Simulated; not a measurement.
**TiSi (CsCl type): how the settings move a single-point run**

Aim: see which settings change the result for TiSi (CsCl type), by how much, and at what cost.

Computed with an electronic-structure code (reference: DFT, PBE, all-electron LAPW, scalar-relativistic, unless a step's input says otherwise).

### Step 1. The system as given

It takes space group Pm-3m (No. 221, cubic). The conventional cell has a = 2.295 Å, b = 2.295 Å, c = 2.295 Å, α = 90.00°, β = 90.00°, γ = 90.00°. Around Ti (site symmetry m-3m) lie 8 Si at 1.99 Å. Si (site symmetry m-3m) is surrounded by 8 Ti at 1.99 Å.

Structure file:

```
Ti Si
1.0
     2.29459    0.00000    0.00000
     0.00000    2.29459    0.00000
     0.00000    0.00000    2.29459
Ti Si
1 1
Cartesian
  0.0000 0.0000 0.0000
  1.1473 1.1473 1.1473
```

### Step 2. Baseline

input.yaml reads:

```yaml
crystal:
  lattice:
    - [2.2945859398, 0.0, 0.0]
    - [0.0, 2.2945859398, 0.0]
    - [0.0, 0.0, 2.2945859398]
  atoms:
    - { symbol: Ti, position: [0.0, 0.0, 0.0] }
    - { symbol: Si, position: [0.5, 0.5, 0.5] }
kpoints:
  mp_grid: { grid: [14, 14, 14] }
  band_path:
    path:
      - [0.0, 0.0, 0.0]
      - [0.0, 0.5, 0.0]
      - [0.5, 0.5, 0.0]
      - [0.0, 0.0, 0.0]
      - [0.5, 0.5, 0.5]
      - [0.0, 0.5, 0.0]
      - [0.5, 0.5, 0.5]
      - [0.5, 0.5, 0.0]
    npoints: 8
scf:
  occupations: { method: fermi_dirac, width: 0.05 }
hamiltonian:
  xc: pbe
  pseudopotentials: { kind: all_electron, lapw: { basis_error: 0.001 } }
output:
  forces: true
  stress: true
  eigenvalues: true
  populations: true
  dos: { projected: true, de: 0.2, e_range: [-14, 8] }
```

The run is started by

```
dft run input.yaml --threads 1 --pin off --max-ram 2048MiB --backend cpu --events-out ev --progress --plain --runs-dir out
```

Excerpt of the output:

```text
[...]
Basis set: ecut = 420.6966296784047 eV, 251 PW (Γ), exchange–correlation at level 2
[...]
k-points: 120 of 2744
[...]
SCF iter   1: F=—  HF=-31108.771137 eV  |F-HF|=—  |Δ(HF+E_count)|=         —  Δρ=4.65e-2  dr2=1.45e-1  ethr=4.54e-4  ⟨swp⟩=2.8  Hψ=16274  notcnv=0
preconditioner: auto → none  [metal: Δε(μ)=0.046 eV  Ē_g=23.175 eV  σ=0.050 eV  W_gap=0.22  n_scr=6 (ndim 8)  ℏωp=40.0 eV  f_vac=0.000  D(μ)=0.93/eV (n_scr^D=6)  sad-step TF]
SCF iter   2: F=—  HF=-31108.656794 eV  |F-HF|=—  |Δ(HF+E_count)|=   1.14e-1  Δρ=2.79e-2  dr2=4.84e-2  ethr=4.54e-4  ⟨swp⟩=2.0  Hψ=7324  notcnv=0  defer=1
[...]
SCF iter   7: F=—  HF=-31108.618439 eV  |F-HF|=—  |Δ(HF+E_count)|=   3.63e-6  Δρ=1.96e-5  dr2=3.25e-8  ethr=9.17e-9  ⟨swp⟩=2.7  Hψ=7003  notcnv=0
SCF iter   8: F=-31108.618439 eV  HF=-31108.618439 eV  |F-HF|=2.73e-10  |Δ(HF+E_count)|=   3.73e-8  Δρ=1.15e-6  dr2=1.16e-10  ethr=1.01e-10  ⟨swp⟩=2.8  Hψ=7035  notcnv=0
[...]
SCF converged after 8 iterations
Free energy (F): -31108.618439 eV
[...]
E sigma→0 (E₀):  -31108.614402 eV
[...]
Fermi energy:    35.967774 eV
[...]
  P = ⅓ Tr σ = 642.8911 GPa (6428.911 kbar)
[...]
```

Run time: 19 s. Hardware: 1 thread of Arm Neoverse V2, shared host; peak memory 0.43 GiB.

### Step 3. Changing settings: occupations.method cold, occupations.width 0.1

input.yaml, as its differences from that of step 2:

```diff
@@ -22,3 +22,3 @@
 scf:
-  occupations: { method: fermi_dirac, width: 0.05 }
+  occupations: { method: cold, width: 0.1 }
 hamiltonian:
@@ -31,2 +31 @@
   populations: true
-  dos: { projected: true, de: 0.2, e_range: [-14, 8] }
```

The run is started by

```
dft run input.yaml --threads 1 --pin off --max-ram 2048MiB --backend cpu --events-out ev --progress --plain --runs-dir out
```

The log of the run (excerpt; [...] marks lines left out):

```text
Ti: projections on atomic orbitals take those of the free atom 1s2 2s2 2p6 3s2 3p6 3d2 4s2, of charge +0.00 (hamiltonian.pseudopotentials.projection_atoms)
Si: projections on atomic orbitals take those of the free atom 1s2 2s2 2p6 3s2 3p2, of charge +0.00 (hamiltonian.pseudopotentials.projection_atoms)
LAPW: plane waves up to 10.508 Å⁻¹, error target 1.0e-3 eV per atom; small_component_spin mean_spin; Si in spheres of 0.933 Å, 12 of its electrons in bands, Dirac shells []; Ti in spheres of 1.054 Å, 20 of its electrons in bands, Dirac shells []
[...]
Pseudopotentials: kind: all_electron
Pseudopotential: Ti, LAPW, valence charge 20, Koelling and Harmon's equation, gaussian nucleus
Pseudopotential: Si, LAPW, valence charge 12, Koelling and Harmon's equation, gaussian nucleus
Functional definition: PBE
[...]
Crystal: 2 atoms, lattice volume = 12.081 Å³
Basis set: ecut = 420.6966296784047 eV, 251 PW (Γ), exchange–correlation at level 2
Bands: 20, of which v1, the nominal top of the filled ones, is band 16 counted from 1 (15 counted from 0)
Symmetry: 48 space group operations
Space group: Pm-3m (ITA 221), of the structure as read, at distance tolerance 2.3e-5 Å
k-points: 120 of 2744
[...]
SCF iter   1: F=—  HF=-31108.767497 eV  |F-HF|=—  |Δ(HF+E_count)|=         —  Δρ=4.66e-2  dr2=1.46e-1  ethr=4.56e-4  ⟨swp⟩=2.8  Hψ=16272  notcnv=0
[...]
the basis was enlarged: its passes take 163.0 KiB over the memory plan, 1 of 1 planned eigensolver slots
[...]
SCF iter   8: F=-31108.614279 eV  HF=-31108.614279 eV  |F-HF|=2.47e-10  |Δ(HF+E_count)|=   3.61e-8  S|Δr|=    0.00e0  Δρ=1.12e-6  dr2=1.11e-10  ethr=9.86e-11  ⟨swp⟩=2.8  Hψ=7014  notcnv=0
[...]
NSCF: frozen V_eff on 57 k-points
SCF converged after 8 iterations
Stability not checked: this state was not tested for a lower state beside it, because cold or Methfessel-Paxton smearing, or corrected tetrahedra, fill the levels in a way that the test cannot read (fill_not_monotonic; see scf.lower_state_search)
Free energy (F): -31108.614279 eV
[...]
E sigma→0 (E₀):  -31108.614152 eV
Entropy (-TS):   -0.000382 eV (-0.191 meV/atom)
Fermi energy:    35.968979 eV
[...]
--- Forces (eV/Å), atoms counted from 1 ---
  atom   1  Ti    -0.00000000     0.00000000     0.00000000
  atom   2  Si    -0.00000000    -0.00000000     0.00000000
[...]
--- Stress (GPa, compression-positive) ---
      642.507194       0.000000       0.000000
        0.000000     642.507194       0.000000
        0.000000       0.000000     642.507194
  P = ⅓ Tr σ = 642.5072 GPa (6425.072 kbar)
--- Band table (eV; the first three rows and the last of 120) ---
  k-point 0: bands = ["-490.6881", "-397.9941", "-397.9941", "-397.9941", "-98.4938", "-54.4485", "-54.4485", "-54.4485", "-20.4049", "4.7783", "4.7783", "4.7783", "21.2513", "29.0360", "29.0360", "40.2553", "40.2553", "40.2553", "45.1042", "45.1042"]
[...]
--- Löwdin populations: 2 sites ---
  site symbol       q [e]
     0     Ti     22.6852
     1     Si     13.1111
  spilling = 0.005658 (of n_electrons = 36.000000)
```

Run time: 19 s. Hardware: 1 thread of Arm Neoverse V2, shared host; peak memory 0.43 GiB.

Changing the smearing moves the energy by +0.1 meV/atom (σ→0 values), and the pressure goes from 642.9 to 642.5 GPa.

### Step 4. Comparison

| run | ending | energy change | pressure (GPa) | gap (eV) | force (eV/Å) | cycles | time |
| --- | --- | --- | --- | --- | --- | --- | --- |
| reference | converged | 0 | 642.9 | 0.00 | 0.00 | 8 | 19 s |
| 1: occupations.method cold, occupations.width 0.1 | converged | +0.1 meV/atom (σ→0) | 642.5 | 0.00 | 0.00 | 8 | 19 s |

Times don't compare one to one where runs were asked for different outputs or read a saved state (see the inputs); cycles may leave out searches for a lower state.

Residual by cycle in the longest SCF loop of each run; runs are numbered as in the table. The quantity is the density residual dr2, in eV.

| cycle | reference | run 1 |
| --- | --- | --- |
| 1 | 0.145 | 0.146 |
| 2 | 0.0484 | 0.0486 |
| 3 | 0.00256 | 0.00256 |
| 4 | 3.6e-4 | 3.6e-4 |
| 5 | 6.8e-5 | 6.7e-5 |
| 6 | 2.9e-6 | 2.9e-6 |
| 7 | 3.2e-8 | 3.2e-8 |
| 8 | 1.2e-10 | 1.1e-10 |

Changing the smearing moves the energy by +0.1 meV/atom (σ→0 values), and the pressure goes from 642.9 to 642.5 GPa. The structure is not at rest: the sound run finds 643 GPa, so these are no properties of the relaxed crystal. The reference leaves spin out although Ti can carry a moment, so its state need not be the lowest.
